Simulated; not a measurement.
All numbers below come from DFT PBE, scalar-relativistic, plane waves, PAW. All cells share a 420 eV cutoff and Γ-centred k meshes spaced about 0.3 Å⁻¹ or finer (0.25 for metals, 2π included). No spin polarisation.

These are static total energies at zero pressure.

Two forms of Si5C3 were relaxed alike.

1.

```cif
data_structure
_symmetry_space_group_name_H-M 'P3m1'
_symmetry_Int_Tables_number 156
_cell_length_a 3.1758
_cell_length_b 3.1758
_cell_length_c 11.2118
_cell_angle_alpha 90.000
_cell_angle_beta 90.000
_cell_angle_gamma 120.000
_cell_volume 97.93
loop_
_atom_site_label
_atom_site_type_symbol
_atom_site_symmetry_multiplicity
_atom_site_Wyckoff_symbol
_atom_site_fract_x
_atom_site_fract_y
_atom_site_fract_z
_atom_site_occupancy
Si1 Si 1 a 0.00000 0.00000 0.02793 1
Si2 Si 1 b 0.33333 0.66667 0.25069 1
Si3 Si 1 c 0.66667 0.33333 0.47507 1
Si4 Si 1 b 0.33333 0.66667 0.70008 1
Si5 Si 1 b 0.33333 0.66667 0.91114 1
C1 C 1 a 0.00000 0.00000 0.19746 1
C2 C 1 b 0.33333 0.66667 0.42040 1
C3 C 1 c 0.66667 0.33333 0.64622 1
```

2.

```cif
data_structure
_symmetry_space_group_name_H-M 'P-43m'
_symmetry_Int_Tables_number 215
_cell_length_a 4.6662
_cell_length_b 4.6662
_cell_length_c 4.6662
_cell_angle_alpha 90.000
_cell_angle_beta 90.000
_cell_angle_gamma 90.000
_cell_volume 101.60
loop_
_atom_site_label
_atom_site_type_symbol
_atom_site_symmetry_multiplicity
_atom_site_Wyckoff_symbol
_atom_site_fract_x
_atom_site_fract_y
_atom_site_fract_z
_atom_site_occupancy
Si1 Si 1 a 0.00000 0.00000 0.00000 1
Si2 Si 4 e 0.72911 0.27089 0.72911 1
C1 C 3 c 0.50000 0.50000 0.00000 1
```

**Question.** Which form is favoured at zero pressure, and by what margin per atom?

**Answer.** Cell 1 is lower, by 92 meV/atom. Cell 1 has space group P3m1 (No. 156), 12.2 Å³/atom and no gap on its mesh; cell 2 has Si and C ordered on diamond sites, space group P-43m (No. 215), 12.7 Å³/atom and no gap. Counting C atoms around Si (those within 1.25 times the shortest such distance or 1.15 times the sum of covalent radii; the shortest distance is added where it is long for a bond; a slash parts the counts of unlike sites), cell 1 has Si 1/3/4/6 from 3.5 Å and cell 2 has Si 3/12 from 3.3 Å. Cell 1 holds Si–Si nets (shortest 2.25 Å); cell 2 holds Si–Si units of three or more atoms (shortest 2.19 Å). The denser one is the lower, and pressure would at first widen the difference. Even the lower one lies +0.12 eV/atom against the reference forms of the elements (uncorrected), so neither is stable at this level. In cell 1, around Si on its first site lie 1 C at 1.90 Å and 3 Si at 2.25 Å; Si on its second site has 4 C at 1.90–1.93 Å; around C on its first site lie 4 Si at 1.90–1.93 Å; 5 more sites not described. In cell 2, around Si on a site of symmetry -43m lie 4 Si at 2.19 Å; around Si on a site of symmetry 3m lie 3 C at 1.97 Å and 1 Si at 2.19 Å; C has 4 Si at 1.97 Å. Both come from trial cells of a structure search, whose lowest cell (P-4m2, 12.4 Å³/atom) lies 24 meV/atom below the lower of the two.

The zero gap of P-43m may come from the functional, which often closes small gaps. Trial moments fell under 0.15 μB along the way in P3m1 and P-43m; another start might hold them. Cells relaxed within their symmetry can be saddle points. Some candidate types were left out of the draw beforehand, so a known form may be missing.

Wall-clock times with 8 atoms in the input, where recorded: PBE single point (4 runs), 8.5 to 21 s each; PBE cell relaxation (3 runs), 39 s to 4.2 min each. They ran on one thread of Arm Neoverse V1. Launch command: `dft run input.yaml --threads 1 --pin off --max-ram 2560MiB --backend cpu --events-out ev --progress --plain --runs-dir out`. Each time covers all that its run computed. The hosts were shared with other jobs. The program was a development build.
